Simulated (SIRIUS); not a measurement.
Crystal: TePt.

```
CELL_PARAMETERS angstrom
0.00000 2.87303 2.87303
2.87303 0.00000 2.87303
2.87303 2.87303 0.00000
ATOMIC_POSITIONS crystal
Te 0.75000 0.75000 0.75000
Pt 0.00000 0.00000 0.00000
```

The cell was built by a generator and needn't be a form met in nature.

Base run:

| Quantity | Value |
| --- | --- |
| Program | SIRIUS 7.10.0 |
| Functional | RPBE |
| Potentials or basis | PseudoDojo 0.4.1 PBE standard (scalar relativistic) |
| Cutoff | 1152 eV |
| Density cutoff | 4606 eV |
| k mesh | 7 × 7 × 7 |
| Occupations | fermi-dirac, width 0.05 eV |
| Spin | no spin polarisation |

Its results: band gap on the k mesh none (metal or under the smearing width); pressure 21.5 GPa.

Problem. After a change of settings the same cell gave: band gap on the k mesh none (metal or under the smearing width); pressure 12.1 GPa. Which change was it?
A. functional from RPBE to WC; libxc names from ["XC_GGA_X_RPBE", "XC_GGA_C_PBE"] to ["XC_GGA_X_WC", "XC_GGA_C_PBE"]
B. functional from RPBE to revPBE; libxc names from ["XC_GGA_X_RPBE", "XC_GGA_C_PBE"] to ["XC_GGA_X_PBE_R", "XC_GGA_C_PBE"]
C. functional from RPBE to PW91; libxc names from ["XC_GGA_X_RPBE", "XC_GGA_C_PBE"] to ["XC_GGA_X_PW91", "XC_GGA_C_PW91"]
D. functional from RPBE to LDA; libxc names from ["XC_GGA_X_RPBE", "XC_GGA_C_PBE"] to ["XC_LDA_X", "XC_LDA_C_PW"]

Solution. D.

Caveats: the potentials were made for another functional, which shifts forces and pressure.

Runs at the PBE level aren't shown here.

Run times: 10 timed runs behind this (inputs of 2 atoms) needed 43 to 67 s of wall time each (median 43 s), on one thread of Arm Neoverse V2. Of these: LDA single point, 43 s; revPBE single point, 43 s; WC single point, 43 s; RPBE single point, 43 s; PW91 single point, 43 s. The times give a sense of scale, and aren't a controlled comparison. The hosts were shared with other jobs.
